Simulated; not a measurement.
# TaSe2: the cost of one run

Method: DFT PBE, scalar-relativistic, plane waves, PAW.

**1. The starting structure**

It takes space group P-3m1 (No. 164, trigonal). Conventional cell: a = 4.009 Å, b = 4.009 Å, c = 18.000 Å, α = 90.00°, β = 90.00°, γ = 120.00°. Ta (site symmetry -3m) is surrounded by 6 Se at 2.82 Å. Se (site symmetry 3m) has 3 Ta at 2.82 Å as nearest neighbours.

Coordinates:

```
CELL_PARAMETERS angstrom
4.00890 0.00000 0.00000
-2.00445 3.47181 0.00000
0.00000 0.00000 18.00000
ATOMIC_POSITIONS crystal
Ta 0.00000 0.00000 0.50000
Se 0.33333 0.66667 0.58922
Se 0.66667 0.33333 0.41078
```

The cell is invented: species swapped into a sheet modelled on a layer of EuSe2, with Ta on the Eu sites. Its size is a rough estimate.

It is a sheet, periodic along a and b, with vacuum along c; volumes and pressures of the box carry no meaning, and space groups named for it are those of the box.

**2. Probe: one point on a coarse mesh**

input.yaml reads:

```yaml
crystal:
  lattice:
    - [4.00890346, 0.0, 0.0]
    - [-2.00445173, 3.47181252, 0.0]
    - [0.0, 0.0, 18.0]
  atoms:
    - { symbol: Ta, position: [0.0, 0.0, 0.5] }
    - { symbol: Se, position: [0.33333333, 0.66666667, 0.5892182] }
    - { symbol: Se, position: [0.66666667, 0.33333333, 0.4107818] }
  periodic: [true, true, false]
basis:
  ecutwfc: 420
kpoints:
  mp_grid: { grid: [6, 6, 1] }
hamiltonian:
  xc: pbe
scf:
  occupations: { method: gaussian, width: 0.1 }
  lower_state_search: "off"
output:
  forces: true
  stress: true
  eigenvalues: true
```

Launch:

```console
dft run input.yaml --threads 1 --pin off --max-ram 2560MiB --backend cpu --events-out ev --progress --plain --runs-dir out
```

Q: Estimate wall time and peak memory on 1 thread of Arm Neoverse V2, shared host.

About 4.8 s, with a peak of 0.53 GiB.
